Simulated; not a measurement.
# Ta₅N₆ at a changed volume: Field gradients at the nuclei

The cell is a structure deposited in the COD, relaxed with PBE at fixed cell and then changed (volume scaled by 0.94, ions relaxed).

Space group P6_3/mcm (No. 193); a = 5.0703, c = 10.1417 Å, γ = 120.00°.

| site | Wyckoff | site symmetry | x | y | z |
| --- | --- | --- | --- | --- | --- |
| Ta1 | 4d | 3.2 | 0.3333 | 0.6667 | 0.0000 |
| Ta5 | 6g | m2m | 0.3268 | 0.0000 | 0.2500 |
| N | 12k | ..m | 0.3318 | 0.0000 | 0.6204 |

One atom of each set is listed.

Level of theory: DFT, PBE, plane waves and PAW, scalar-relativistic, 420 eV cutoff, Γ-centred 8×8×4 k-points, Fermi–Dirac smearing 0.05 eV.

Conventions: |V_zz| ≥ |V_yy| ≥ |V_xx|, η = (V_xx − V_yy)/V_zz, C_Q = eQV_zz/h.

181Ta: I = 7/2, Q = 3170 mb; 14N: I = 1, Q = 20.44 mb. Nuclear quadrupole moments: year-2017 set (Pyykkö).

```tsv
site	atoms	first shell	V_xx, V_yy, V_zz (10²¹ V/m²)	η	C_Q (MHz)
Ta1	4	6 N at 2.09 Å	-0.43, -0.43, 0.86	0.00	66.0
Ta5	6	6 N at 2.12–2.17 Å	2.43, 3.68, -6.11	0.20	-469
N	12	5 Ta at 2.09–2.17 Å	0.004, 0.72, -0.72	0.99	-0.358
```

An axis of threefold or higher order runs through Ta1, so V_zz lies along it and η is zero.

With no gap above 0.1 eV, as in a metal, the gradients converge slowly in k; expect changes of a tenth or more on a denser mesh. Without spin–orbit coupling the gradients at and beside Ta can be off by some per cent, at some sites by more. With these PAW files V_zz is typically within 2 to 3 % of all-electron values, but misses above 10 % occur on Ta. At this changed cell the PBE pressure is 30 GPa. Where η is near 1 the sign of V_zz means little.

The relaxation (5 steps) took 15 s of wall time (54 s of CPU time) and 1.3 GiB at its peak, on 4 threads of AMD EPYC 9R45 (Zen 5) (x86_64; 16 cores open to the job, memory cap 8.0 GiB, no GPU), a shared host with a load of 0.2 a core.
